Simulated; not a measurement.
## Relaxing bismuth (simple cubic)

These are results of an electronic-structure code, DFT, LDA (PW92), plane waves (420 eV) with PAW, scalar-relativistic, not measurements. The PAW files were generated under PBE, with cores re-solved for the functional.

k-point mesh 10×10×10, Fermi-Dirac smearing 0.1 eV, no spin polarisation. Cell and atoms relax.

Starting structure:

```
Bi
1.0
     3.25218    0.00000    0.00000
     0.00000    3.25218    0.00000
     0.00000    0.00000    3.25218
Bi
1
Direct
  0.00000 0.00000 0.00000
```

Question: What cell does the relaxation end in?

Answer: Pm-3m with a = 3.196 Å; 32.63 Å³ per atom against 34.40 at the start (-5.1 %).

Question: How much energy does the relaxation gain?

Answer: 15.1 meV per atom.

Path of the relaxation (the plane waves are chosen anew near the end, which can shift the energy a little):

| step | E − E(final) (meV/atom) | V (Å³/atom) | P (GPa) | max force (eV/Å) |
| --- | --- | --- | --- | --- |
| 0 | 15.12 | 34.397 | -2.61 | 0.000 |
| 1 | 1.81 | 32.005 | 1.13 | 0.000 |
| 2 | -0.24 | 32.693 | -0.11 | 0.000 |
| 3 | -0.27 | 32.632 | 0.00 | 0.000 |
| 4 | 0.00 | 32.632 | 0.00 | 0.000 |

The run behind this took 2.8 s of wall time on 2 threads (processor not recorded). The program was a development build.
